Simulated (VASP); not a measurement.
# HfO2 (Fm-3m) in VASP: a series of runs

One crystal, HfO2, is run at these levels: PBE; tasks: band structure.

Everything below comes from runs of VASP 6.6.1. Logs are shortened: lines on timing, memory, paths and dates and some standing lists are left out, and cuts for length are marked.

### 1 The crystal as given

Symmetry: Fm-3m, No. 225, cubic system. The conventional cell has a = 5.071 Å, b = 5.071 Å, c = 5.071 Å, α = 90.00°, β = 90.00°, γ = 90.00°. Hf (site symmetry m-3m) is surrounded by 8 O at 2.20 Å. O (site symmetry -43m) is surrounded by 4 Hf at 2.20 Å.

The cell was built by a generator and needn't be a form met in nature.

### 2 Band structure, PBE

File POSCAR:

```
HfO2                                    
1.0
    0.0000000000      2.5356599433      2.5356599433
    2.5356599433     -0.0000000000      2.5356599433
    2.5356599433      2.5356599433      0.0000000000
  Hf              O             
     1     2
Direct
     0.0000000000000000    0.0000000000000000    0.0000000000000000
     0.2500000000000000    0.2500000000000000    0.2500000000000000
     0.7500000000000000    0.7500000000000000    0.7500000000000000
```

File INCAR.step1:

```
  ALGO = Normal
  EDIFF = 1E-7
  ENCUT = 520
  GGA = PE
  ISIF = 2
  ISMEAR = 0
  KPAR = 4
  LASPH = True
  LCHARG = True
  LMAXMIX = 4
  LREAL = False
  LWAVE = False
  NELM = 80
  PREC = Accurate
  SIGMA = 0.02
```

File KPOINTS.step1:

```
k-points
0
Gamma
  10 10 10
```

File INCAR.step2:

```
  ALGO = Normal
  EDIFF = 1E-7
  ENCUT = 520
  GGA = PE
  ICHARG = 11
  ISIF = 2
  ISMEAR = 0
  KPAR = 4
  LASPH = True
  LCHARG = False
  LMAXMIX = 4
  LREAL = False
  LWAVE = False
  NELM = 80
  PREC = Accurate
  SIGMA = 0.05
```

File KPOINTS.step2:

```
path GXWKGLUWLK,UX
20
line-mode
reciprocal
 0.0000000000  0.0000000000  0.0000000000  G
 0.5000000000  0.0000000000  0.5000000000  X

 0.5000000000  0.0000000000  0.5000000000  X
 0.5000000000  0.2500000000  0.7500000000  W

 0.5000000000  0.2500000000  0.7500000000  W
 0.3750000000  0.3750000000  0.7500000000  K

 0.3750000000  0.3750000000  0.7500000000  K
 0.0000000000  0.0000000000  0.0000000000  G

 0.0000000000  0.0000000000  0.0000000000  G
 0.5000000000  0.5000000000  0.5000000000  L

 0.5000000000  0.5000000000  0.5000000000  L
 0.6250000000  0.2500000000  0.6250000000  U

 0.6250000000  0.2500000000  0.6250000000  U
 0.5000000000  0.2500000000  0.7500000000  W

 0.5000000000  0.2500000000  0.7500000000  W
 0.5000000000  0.5000000000  0.5000000000  L

 0.5000000000  0.5000000000  0.5000000000  L
 0.3750000000  0.3750000000  0.7500000000  K

 0.6250000000  0.2500000000  0.6250000000  U
 0.5000000000  0.0000000000  0.5000000000  X
```

Potentials or basis: VASP PAW PBE potentials, release 64 (Hf_pv, O).

On the command line:

```console
$ cat potpaw_PBE.64/Hf_pv/POTCAR potpaw_PBE.64/O/POTCAR > POTCAR
$ cp INCAR.step1 INCAR
$ cp KPOINTS.step1 KPOINTS
$ mpirun -np 4 vasp_std > vasp.out
$ cp INCAR.step2 INCAR
$ cp KPOINTS.step2 KPOINTS
$ mpirun -np 4 vasp_std > vasp.out
```

OUTCAR:

```text
EDIFF = 1E-7
   ENCUT = 520
   GGA = PE
   ICHARG = 11
   ISIF = 2
   ISMEAR = 0
   LASPH = True
   LREAL = False
   NELM = 80
   PREC = Accurate

 ion  position               nearest neighbor table
   1  0.000  0.000  0.000-   3 2.20   3 2.20   3 2.20   2 2.20   3 2.20   2 2.20   2 2.20   2 2.20

   2  0.250  0.250  0.250-   1 2.20   1 2.20   1 2.20   1 2.20
   3  0.750  0.750  0.750-   1 2.20   1 2.20   1 2.20   1 2.20

  LATTYP: Found a face centered cubic cell.
 ALAT       =     5.0713198866

  Lattice vectors:

 A1 = (   0.0000000000,   2.5356599433,   2.5356599433)
 A2 = (   2.5356599433,   0.0000000000,   2.5356599433)
 A3 = (   2.5356599433,   2.5356599433,   0.0000000000)

Analysis of symmetry for initial positions (statically):
=====================================================================
 Subroutine PRICEL returns:
 Original cell was already a primitive cell.

 Routine SETGRP: Setting up the symmetry group for a
 face centered cubic supercell.

 Subroutine GETGRP returns: Found 48 space group operations
 (whereof 48 operations were pure point group operations)
 out of a pool of 48 trial point group operations.

The static configuration has the point symmetry O_h .

Analysis of symmetry for dynamics (positions and initial velocities):
=====================================================================
 Subroutine PRICEL returns:
 Original cell was already a primitive cell.

 Routine SETGRP: Setting up the symmetry group for a
 face centered cubic supercell.

 Subroutine GETGRP returns: Found 48 space group operations
 (whereof 48 operations were pure point group operations)
 out of a pool of 48 trial point group operations.

The dynamic configuration has the point symmetry O_h .

 Subroutine INISYM returns: Found 48 space group operations
 (whereof 48 operations are pure point group operations),
 and found     1 'primitive' translations

----------------------------------------------------------------------------------------

                                     Primitive cell

  volume of cell :      32.6064

  direct lattice vectors                    reciprocal lattice vectors
     0.000000000  2.535659943  2.535659943    -0.197187324  0.197187324  0.197187324
     2.535659943  0.000000000  2.535659943     0.197187324 -0.197187324  0.197187324
     2.535659943  2.535659943  0.000000000     0.197187324  0.197187324 -0.197187324

  length of vectors
[... 89 lines left out ...]
   NELECT =      22.0000    total number of electrons
   NUPDOWN=      -1.0000    fix difference up-down
   EMIN   =  10.00;   EMAX   =-10.00  energy-range for DOS
   EFERMI =   0.00;   METHOD = LEGACY
   ISMEAR =     0;   SIGMA  =   0.05  broadening in eV -4-tet -1-fermi 0-gaus
   EFERMI_NEDOS =   21; number of points for ismear=-14 and -15
   IALGO  =     38    algorithm
   IMIX   =      4    mixing-type and parameters
     AMIX     =   0.40;   BMIX     =  1.00
     AMIX_MAG =   1.60;   BMIX_MAG =  1.00
  volume/ion in A,a.u.               =      10.87        73.35
  Fermi-wavevector in a.u.,A,eV,Ry     =   1.435869  2.713398 28.051387  2.061719
  Thomas-Fermi vector in A             =   2.555120
   LORBIT       =      0    0 simple, 1 ext, 2 COOP (PROOUT), +10 PAW based schemes
   GGA     = PE    functional components
   LHFCALC =     F    Hartree Fock is set to
   AEXX    =    0.0000 exact exchange contribution
   IVDW    =     0    specifies the selected vdW correction
   LEPSILON=     F    determine dielectric tensor
   LRPA    =     F    only Hartree local field effects (RPA)
 non-spin polarized calculation
 Gauss-broadening in eV      SIGMA  =   0.05
  energy-cutoff  :      520.00
  volume of cell :       32.61
 maximum number of plane-waves:       903
 NGX is ok and might be reduce to    28

 number of electron      21.9999991 magnetization

 Free energy of the ion-electron system (eV)
  ---------------------------------------------------
  ext. energy  EPLUGINS =         0.00000000
  ---------------------------------------------------
  free energy    TOTEN  =       -29.66236403 eV

  energy without entropy =      -29.66236403  energy(sigma->0) =      -29.66236403

 E-fermi :   4.5368     XC(G=0): -11.8343

 val. band max:        4.2725254544   @ k =   0.5000   0.0000   0.5000
 cond. band min:       8.0720598636   @ k =   0.5000   0.0000   0.5000
 fundamental gap:      3.7995344092
 Fermi energy:         4.5368467695

 k-point     1 :       0.0000    0.0000    0.0000
  band No.  band energies     occupation
      1     -25.4182      2.00000
      2     -25.4182      2.00000
      3     -25.4182      2.00000
      4     -14.4550      2.00000
      5     -11.4256      2.00000
      6      -1.0650      2.00000
      7      -1.0650      2.00000
      8      -1.0650      2.00000
      9       3.6661      2.00000
     10       3.6661      2.00000
     11       3.6661      2.00000
     12       8.1515      0.00000
     13       8.1515      0.00000
     14      10.1033      0.00000
[... 401 lines left out ...]
      2     -25.5459      2.00000
      3     -25.5408      2.00000
      4     -12.7022      2.00000
      5     -12.3034      2.00000
      6      -2.1547      2.00000
      7       0.7491      2.00000
      8       0.8385      2.00000
      9       2.7135      2.00000
     10       2.7547      2.00000
     11       4.2610      2.00000
     12       8.1210      0.00000
     13       9.7670      0.00000
     14      10.9094      0.00000
     15      12.3741      0.00000

 [... further k-points ...]

------------------------ aborting loop because EDIFF is reached ----------------------------------------

  FORCE on cell =-STRESS in cart. coord.  units (eV):
  Direction    XX          YY          ZZ          XY          YZ          ZX
  --------------------------------------------------------------------------------------
  -------------------------------------------------------------------------------------
  Total        1.9740057      1.9740057      1.9740057      0.0000000      0.0000000     -0.0000000
  in kB       96.9964750     96.9964750     96.9964750      0.0000000      0.0000000     -0.0000000
  external PRESSURE =      96.9964750 kB  Pullay stress =       0.0000000 kB

 VOLUME and BASIS-vectors are now :
 -----------------------------------------------------------------------------
  energy-cutoff  :      520.00
  volume of cell :       32.61
      direct lattice vectors                 reciprocal lattice vectors
     0.000000000  2.535659943  2.535659943    -0.197187324  0.197187324  0.197187324
     2.535659943  0.000000000  2.535659943     0.197187324 -0.197187324  0.197187324
     2.535659943  2.535659943  0.000000000     0.197187324  0.197187324 -0.197187324

 POSITION                                       TOTAL-FORCE (eV/Angst)
 -----------------------------------------------------------------------------------
      0.00000      0.00000      0.00000        -0.000000     -0.000000      0.000000
      1.26783      1.26783      1.26783         0.000000      0.000000     -0.000000
      3.80349      3.80349      3.80349        -0.000000     -0.000000      0.000000
 -----------------------------------------------------------------------------------
    total drift:                                0.000000      0.000000      0.000000

  FREE ENERGIE OF THE ION-ELECTRON SYSTEM (eV)
  ---------------------------------------------------
  free  energy   TOTEN  =       -29.6623640315 eV

  energy  without entropy=      -29.6623640315  energy(sigma->0) =      -29.66236403
```

OUTCAR.step1:

```text
EDIFF = 1E-7
   ENCUT = 520
   GGA = PE
   ISIF = 2
[... 660 lines left out ...]
      0.00000      0.00000      0.00000        -0.000000      0.000000     -0.000000
      1.26783      1.26783      1.26783         0.000000      0.000000      0.000000
      3.80349      3.80349      3.80349        -0.000000     -0.000000     -0.000000
 -----------------------------------------------------------------------------------
    total drift:                                0.000000      0.000000      0.000000

  FREE ENERGIE OF THE ION-ELECTRON SYSTEM (eV)
  ---------------------------------------------------
  free  energy   TOTEN  =       -30.2482447833 eV

  energy  without entropy=      -30.2482447833  energy(sigma->0) =      -30.24824478
```

Run time: 13 s. Hardware: 4 MPI ranks of Intel Xeon 6975P-C (Granite Rapids), shared host; peak memory 0.21 GiB.

What came out:

| Property | Result |
| --- | --- |
| Band gap on the k mesh | 3.80 eV, direct |
| Band gap along the path | 3.80 eV, direct |

Levels at the corners of the path, in eV from the valence-band top:
```csv
point,band 9,band 10,band 11,band 12,band 13,band 14
Γ,-0.61,-0.61,-0.61,3.88,3.88,5.83
X,-1.53,-1.53,0.00,3.80,5.50,6.63
X,-1.53,-1.53,0.00,3.80,5.50,6.63
W,-2.56,-1.39,-0.21,4.83,5.15,7.07
W,-2.56,-1.39,-0.21,4.83,5.15,7.07
K,-2.24,-1.30,-0.34,4.33,5.43,6.91
K,-2.24,-1.30,-0.34,4.33,5.43,6.91
Γ,-0.61,-0.61,-0.61,3.88,3.88,5.83
Γ,-0.61,-0.61,-0.61,3.88,3.88,5.83
L,-2.73,-1.83,-1.83,4.61,4.61,6.98
L,-2.73,-1.83,-1.83,4.61,4.61,6.98
U,-2.24,-1.30,-0.34,4.33,5.43,6.91
U,-2.24,-1.30,-0.34,4.33,5.43,6.91
W,-2.56,-1.39,-0.21,4.83,5.15,7.07
W,-2.56,-1.39,-0.21,4.83,5.15,7.07
L,-2.73,-1.83,-1.83,4.61,4.61,6.98
L,-2.73,-1.83,-1.83,4.61,4.61,6.98
K,-2.24,-1.30,-0.34,4.33,5.43,6.91
U,-2.24,-1.30,-0.34,4.33,5.43,6.91
X,-1.53,-1.53,0.00,3.80,5.50,6.63
```

Caveat: the log is that of the step along the path at fixed density, whose energy, stress, charges and moments have no meaning; spin-orbit coupling is left out, which moves the levels of the heavy elements.

### 3 Band structure, PBE, non-collinear spin, zero start, spin-orbit coupling

POSCAR is that of step 2.

INCAR.step1, as its differences from that of step 2:

```diff
@@ -4,2 +4,3 @@
   GGA = PE
+  GGA_COMPAT = False
   ISIF = 2
@@ -10,4 +11,7 @@
   LMAXMIX = 4
+  LORBIT = 11
   LREAL = False
+  LSORBIT = True
   LWAVE = False
+  MAGMOM = 0 0 0 0 0 0 0 0 0
   NELM = 80
```

KPOINTS.step1 is that of step 2.

INCAR.step2, as its differences from that of step 2:

```diff
@@ -4,2 +4,3 @@
   GGA = PE
+  GGA_COMPAT = False
   ICHARG = 11
@@ -11,4 +12,7 @@
   LMAXMIX = 4
+  LORBIT = 11
   LREAL = False
+  LSORBIT = True
   LWAVE = False
+  MAGMOM = 0 0 0 0 0 0 0 0 0
   NELM = 80
```

KPOINTS.step2 is that of step 2.

Potentials or basis: VASP PAW PBE potentials, release 64 (Hf_pv, O).

On the command line:

```console
$ cat potpaw_PBE.64/Hf_pv/POTCAR potpaw_PBE.64/O/POTCAR > POTCAR
$ cp INCAR.step1 INCAR
$ cp KPOINTS.step1 KPOINTS
$ mpirun -np 4 vasp_ncl > vasp.out
$ cp INCAR.step2 INCAR
$ cp KPOINTS.step2 KPOINTS
$ mpirun -np 4 vasp_ncl > vasp.out
```

OUTCAR:

```text
EDIFF = 1E-7
   ENCUT = 520
   GGA = PE
   ICHARG = 11
   ISIF = 2
   ISMEAR = 0
   LASPH = True
   LORBIT = 11
   LREAL = False
   LSORBIT = True
   NELM = 80
   PREC = Accurate

 ion  position               nearest neighbor table
   1  0.000  0.000  0.000-   3 2.20   3 2.20   3 2.20   2 2.20   3 2.20   2 2.20   2 2.20   2 2.20

   2  0.250  0.250  0.250-   1 2.20   1 2.20   1 2.20   1 2.20
   3  0.750  0.750  0.750-   1 2.20   1 2.20   1 2.20   1 2.20

  LATTYP: Found a face centered cubic cell.
 ALAT       =     5.0713198866

  Lattice vectors:

 A1 = (   0.0000000000,   2.5356599433,   2.5356599433)
 A2 = (   2.5356599433,   0.0000000000,   2.5356599433)
 A3 = (   2.5356599433,   2.5356599433,   0.0000000000)

Analysis of symmetry for initial positions (statically):
=====================================================================
 Subroutine PRICEL returns:
 Original cell was already a primitive cell.

 Routine SETGRP: Setting up the symmetry group for a
 face centered cubic supercell.

 Subroutine GETGRP returns: Found 48 space group operations
 (whereof 48 operations were pure point group operations)
[... 1019 lines left out ...]
    -0.0009111    -0.0009111    -0.0020208     0.0000000    -0.0006736
    -0.0026944    -0.0006736     0.0000000    -0.0006736     0.0000000
 l=   3
     0.0000000     0.0000000     0.0000000     0.0000000     0.0000000     0.0000000     0.0000000
     0.0000000     0.0000000     0.0000000     0.0000000     0.0000000     0.0000000     0.0000000
     0.0000000     0.0000000     0.0000000     0.0000000     0.0000000     0.0000000     0.0000000
     0.0000000     0.0000000     0.0000000     0.0000000     0.0000000     0.0000000     0.0000000
[... 29 lines left out ...]
 l=   2
     0.0000000     0.0000000     0.0000000     0.0000000     0.0000000
     0.0000000     0.0000000     0.0000000     0.0000000     0.0000000
     0.0000000     0.0000000     0.0000000     0.0000000     0.0000000
     0.0000000     0.0000000     0.0000000     0.0000000     0.0000000
     0.0000000     0.0000000     0.0000000     0.0000000     0.0000000
 l=   3
     0.0000000     0.0000000     0.0000000     0.0000000     0.0000000     0.0000000     0.0000000
     0.0000000     0.0000000     0.0000000     0.0000000     0.0000000     0.0000000     0.0000000
     0.0000000     0.0000000     0.0000000     0.0000000     0.0000000     0.0000000     0.0000000
     0.0000000     0.0000000     0.0000000     0.0000000     0.0000000     0.0000000     0.0000000
     0.0000000     0.0000000     0.0000000     0.0000000     0.0000000     0.0000000     0.0000000
     0.0000000     0.0000000     0.0000000     0.0000000     0.0000000     0.0000000     0.0000000
     0.0000000     0.0000000     0.0000000     0.0000000     0.0000000     0.0000000     0.0000000

 total charge

# of ion       s       p       d       tot
------------------------------------------
    1        0.286   6.641   1.308   8.236
    2        1.552   3.594   0.000   5.146
    3        1.552   3.594   0.000   5.146
--------------------------------------------------
tot          3.391  13.829   1.308  18.528

 magnetization (x)

# of ion       s       p       d       tot
------------------------------------------
    1       -0.000  -0.000   0.000  -0.000
    2       -0.000   0.000   0.000  -0.000
    3        0.000   0.000   0.000   0.000
--------------------------------------------------
tot         -0.000  -0.000   0.000  -0.000

 magnetization (y)

# of ion       s       p       d       tot
------------------------------------------
    1       -0.000  -0.000  -0.000  -0.000
    2        0.000   0.000   0.000   0.000
    3       -0.000   0.000   0.000   0.000
--------------------------------------------------
tot         -0.000   0.000  -0.000   0.000

 magnetization (z)

# of ion       s       p       d       tot
------------------------------------------
    1       -0.000   0.000   0.000  -0.000
    2       -0.000   0.000   0.000  -0.000
    3        0.000   0.000   0.000   0.000
--------------------------------------------------
tot         -0.000   0.000   0.000  -0.000
```

OUTCAR.step1:

```text
EDIFF = 1E-7
   ENCUT = 520
   GGA = PE
   ISIF = 2
   ISMEAR = 0
   LASPH = True
   LORBIT = 11
   LREAL = False
[... 1132 lines left out ...]

# of ion       s       p       d       tot
------------------------------------------
    1        0.000  -0.000   0.000   0.000
    2       -0.000   0.000   0.000   0.000
    3       -0.000   0.000   0.000  -0.000
--------------------------------------------------
tot         -0.000   0.000   0.000   0.000

 magnetization (z)

# of ion       s       p       d       tot
------------------------------------------
    1        0.000  -0.000  -0.000  -0.000
    2        0.000  -0.000   0.000  -0.000
    3       -0.000   0.000   0.000  -0.000
--------------------------------------------------
tot         -0.000  -0.000  -0.000  -0.000
```

OSZICAR.step1:

```text
N       E                     dE             d eps       ncg     rms          rms(c)
DAV:   1     0.121732097034E+03    0.12173E+03   -0.12537E+04  2820   0.147E+03
DAV:   2    -0.298691542703E+02   -0.15160E+03   -0.14656E+03  3666   0.367E+02
DAV:   3    -0.366090020253E+02   -0.67398E+01   -0.67128E+01  3390   0.696E+01
DAV:   4    -0.366723899607E+02   -0.63388E-01   -0.63354E-01  3656   0.746E+00
DAV:   5    -0.366729277248E+02   -0.53776E-03   -0.53773E-03  3478   0.641E-01    0.536E+01
DAV:   6    -0.309850437057E+02    0.56879E+01   -0.26206E+01  3092   0.400E+01    0.457E+01
DAV:   7    -0.309034477591E+02    0.81596E-01   -0.99761E-01  3480   0.910E+00    0.306E+01
DAV:   8    -0.308787571794E+02    0.24691E-01   -0.18741E-01  3378   0.457E+00    0.109E+01
DAV:   9    -0.308737627568E+02    0.49944E-02   -0.16280E-02  3590   0.106E+00    0.194E+00
DAV:  10    -0.308710163767E+02    0.27464E-02   -0.68788E-03  3216   0.770E-01    0.891E-01
DAV:  11    -0.308711254919E+02   -0.10912E-03   -0.78589E-04  3462   0.251E-01    0.496E-02
DAV:  12    -0.308711672240E+02   -0.41732E-04   -0.45896E-05  3378   0.596E-02    0.127E-01
DAV:  13    -0.308711789492E+02   -0.11725E-04   -0.41666E-05  3636   0.503E-02    0.299E-02
DAV:  14    -0.308711787593E+02    0.18987E-06   -0.67680E-06  3240   0.211E-02    0.147E-02
DAV:  15    -0.308711791230E+02   -0.36367E-06   -0.31198E-07  3384   0.482E-03    0.981E-03
DAV:  16    -0.308711791026E+02    0.20389E-07   -0.34670E-08  2608   0.138E-03
   1 F= -.30871179E+02 E0= -.30871179E+02  d E =-.675941E-44  mag=     0.0000     0.0000    -0.0000
```

Run time: 60 s. Hardware: 4 MPI ranks of Intel Xeon 6975P-C (Granite Rapids), shared host; peak memory 0.42 GiB.

What came out:

```
Net moment : 0.00 μB per cell
```

Moments on the atoms (μB; x, y, z):
```
Hf  0.00 0.00 0.00
O   0.00 0.00 0.00
O   0.00 0.00 0.00
```

Caveat: the log is that of the step along the path at fixed density, whose energy, stress, charges and moments have no meaning.
